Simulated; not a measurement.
Is this TlCl structure stable?

The structure comes from a generated guess, relaxed at this level; another structure or a mixture of phases may lie lower.

All numbers below come from DFT PBE, scalar-relativistic, plane waves, PAW. Cutoff 420 eV, Γ-centred 6×6×1 mesh (2-atom cell), Gaussian smearing of 0.02 eV, no spin polarisation.

The sheet is periodic along a and b; c holds vacuum.

```yaml
crystal:
  periodic: [true, true, false]
  lattice:
    - [4.37833, 0.65155, 0.00000]
    - [-0.65803, 4.37737, 0.00000]
    - [0.00000, 0.00000, 23.80000]
  atoms:
    - { symbol: Tl, position: [0.50000, 0.50000, 0.29412] }
    - { symbol: Cl, position: [0.00000, 0.00000, 0.29412] }
```

Formation energies are uncorrected and refer to the elements' standard structures at the same level (Cl₂ as a molecule).

Q: These tests were run: energy against the elements; phonons on a 3×3×1 q mesh. What do they show?

A:

```tsv
test	result
energy against the elements	−0.928 eV/atom
phonons on a 3×3×1 q mesh	imaginary modes down to 15i cm⁻¹
```

It fails one test: phonons on a 3×3×1 q mesh. So it isn't even a local minimum.

Spin–orbit coupling, which can matter for Tl, is left out. The run for the phonons used a 6×6×1 k mesh.

Wall time of the runs, where recorded: PBE single point (2 atoms), 5.4 s; PBE cell relaxation (2 runs, 2 atoms), 31 to 62 s each; PBE phonon run, 7.4 min. They ran on one thread of Arm Neoverse V1. The times give a sense of scale, and aren't a controlled comparison. The hosts were shared, so the times are rough. The program was a development build.
